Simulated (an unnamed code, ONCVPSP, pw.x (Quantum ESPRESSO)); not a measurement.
**From atom to crystal: ONCV potential for Mo**

| Item | Value |
| --- | --- |
| Element | Mo (Z = 42) |
| Generator | ONCVPSP 4.0.1.1 (patched build) |
| Type | optimised norm-conserving Vanderbilt (ONCV) |
| Functional | LDA (Perdew-Wang 92) |
| Relativity | scalar-relativistic |
| Frozen core | [Ar] 3d10 |
| Valence charge | 14 |
| Reference configuration | 4s2 4p6 4d5 5s1 |
| Partial waves | 4s+5s: rc 1.75 bohr, ncon 4, nbas 8, qcut 8.1 1/bohr, 2 projectors; 4p: rc 2.05 bohr, ncon 3, nbas 7, qcut 8.4 1/bohr, 2 projectors, debl 2.1 Ha; 4d: rc 2.65 bohr, ncon 4, nbas 8, qcut 6.5 1/bohr, 2 projectors, debl 2.9 Ha |
| Local potential | polynomial inside 1.35 bohr (lpopt 5, dvloc0 6 Ha) |
| Core correction | none |

Atomic tests: cutoffs needed: 21 Ha and 25 Ha (the cutoffs (Ha) at which the residual kinetic energy of the hardest occupied pseudo-wave falls to 1 and 0.1 mHa per electron); ghost test: no bound ghost flagged; no localised positive-energy state flagged; configuration tests: 1 of 4 tests not solved or not reliable.

Crystal test: fcc Mo in pw.x 7.5, no spin, 14³ k-points, Fermi–Dirac smearing 0.01 Ry, cutoffs 60/240 Ry. The reference is all-electron LAPW (unnamed code) with the same functional, mesh and smearing; V0 and B0 come from Birch–Murnaghan fits to the pressures at five volumes. Errors are pseudo minus all-electron; Δ is the rms difference of the E(V) curves that follow from these fits, minima aligned, over ±6 % about the mean V0. Mesh and smearing are coarse, so the numbers serve the comparison and aren't converged zero-temperature values; the lattice is a test structure that the element need not adopt.

All-electron: a0 = 3.938 Å (V0 = 15.27 Å³/atom), B0 = 265.2 GPa.

Task: How far does the potential miss the all-electron equation of state?

Result: mean pressure error (GPa): +1.64; a0 (Å): 3.946; a0 error (%): +0.20; B0 error (%): -0.7; Δ (meV/atom): 5.4. Atomic configuration tests: 1 of 4 tests not solved or not reliable.

```tsv
V (Å³/atom)	P all-electron (GPa)	P pseudo (GPa)
14.493	15.36	17.23
14.875	7.32	9.07
15.256	0.23	1.86
15.637	-6.02	-4.50
16.019	-11.54	-10.13
```

Task: At the middle volume, how do free energy and pressure move when the wave cutoff is lowered (ecutrho kept at four times it)?

Result:

| cutoff (Ry) | shift of F (meV/atom) | shift of P (GPa) |
| --- | --- | --- |
| 27 | +1571.5 | -58.56 |
| 36 | +254.1 | -13.57 |
| 48 | +12.3 | -1.19 |

The run at the middle volume (104 k-points, 8 iterations) took about 20 s on one core of a shared host (Neoverse-N1, 64 threads, 124 GiB, load 55).
